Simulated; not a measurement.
**Charge transition levels of Si started on a Zn site in chalcopyrite ZnSiP2**

Supercell of 64 atoms (a = 10.705 Å, b = 10.705 Å, c = 10.445 Å, α = 90.00°, β = 90.00°, γ = 90.00°), the single k point (¼, ¼, ¼) without its symmetry partners, the program with PAW and plane waves, without spin–orbit coupling. Each charge state was relaxed with PBEsol; other functionals are single points on PBEsol atoms; where several starts ran, each row takes the lowest. The valence top and gap of the host come from the perfect supercell at Γ, which can miss a band edge that doesn't fold there. Energies hold the monopole and alignment terms (assumed dielectric constant 11) and put the Fermi level at the host's valence top.

PBEsol (host gap 1.13 eV):

| charge | energy less that of q = +2 (eV) | moment (μB) | nearest atoms to the placed atom or the middle of the vacant sites (Å) |
| --- | --- | --- | --- |
| +2 | 0.000 | 0 (no spin) | P 2.30, P 2.30, P 2.31, P 2.31 |
| +1* | 0.695 | 1.0 | P 2.30, P 2.31, P 2.32, P 2.34 |
| 0* | 1.672 | 0 (no spin) | P 2.31, P 2.32, P 2.34, P 2.40 |

(1) Where do the PBEsol transition levels lie? A level (q/q′) is [E(q′) − E(q)]/(q − q′).

r²SCAN (host gap 1.50 eV):

| charge | energy less that of q = +2 (eV) | moment (μB) | nearest atoms to the placed atom or the middle of the vacant sites (Å) |
| --- | --- | --- | --- |
| +2 | 0.000 | 0 (no spin) | P 2.30, P 2.30, P 2.31, P 2.31 |
| +1 | 0.962 | 1.0 | P 2.30, P 2.31, P 2.32, P 2.34 |
| 0 | 2.308 | 0 (no spin) | P 2.31, P 2.32, P 2.34, P 2.40 |

(2) Where do the r²SCAN transition levels lie? A level (q/q′) is [E(q′) − E(q)]/(q − q′).

* the charge sits partly or wholly in a band of the host, so this cell can't place a level with this state, and a match or miss with it says little.

A level within a few tenths of an eV of an edge may be shallow, or near the edge only because that functional's gap is too small. A cell of this size at one k point can't place a shallow carrier.

## Answers

(1) Among the charges computed, from the valence top: (+2/+1) at 0.69 eV (with a starred state); (+1/0) at 0.98 eV (with a starred state).

(2) Among the charges computed, from the valence top: (+2/+1) at 0.96 eV; (+1/0) at 1.35 eV.

Silicon brings two more valence electrons than the zinc it replaces, so it should act as a double donor. In the +2 state these electrons are gone, and silicon's remaining two, together with electrons from the P neighbours, can fill the Si–P bonding states, in keeping with the short, nearly equal Si–P distances. r²SCAN puts the first donor level, (+2/+1), at 0.96 eV, somewhat above midgap, which suggests a deep donor rather than a hydrogenic one. The added electron probably enters a state of Si 3s–P 3p antibonding character, held near the defect by the stronger attraction of the Si core relative to Zn.

The r²SCAN (+1/0) level lies too near the conduction edge to show whether the second electron is also bound deeply, so the stability window of the paramagnetic +1 state remains open. Both host gaps are well below the measured one, as expected of semilocal exchange–correlation. Because the r²SCAN energies use atoms relaxed with a partly band-like electron, relaxation around a more localized one could deepen the first level further.

Wall times: PBEsol relaxation (3 runs, 64 atoms), 3.9 to 8.8 s each on one NVIDIA GB200 or GB300 GPU, with 8 threads; r2SCAN single point (8 runs, 2 to 64 atoms), 1.6 to 56 s each on 2 to 8 threads, plus one NVIDIA GB200 or GB300 GPU for 6 of the runs; PBEsol single point (6 runs, 2 to 64 atoms), 1.5 to 30 s each on 7 to 8 threads, plus one NVIDIA GB300 GPU for 4 of the runs. They ran on 2 to 8 threads of Arm Neoverse V2 (where recorded), plus one NVIDIA GB200 or GB300 GPU for 13 of the runs. This isn't a like-for-like benchmark. Some machines were shared with other jobs. The program was a development build.
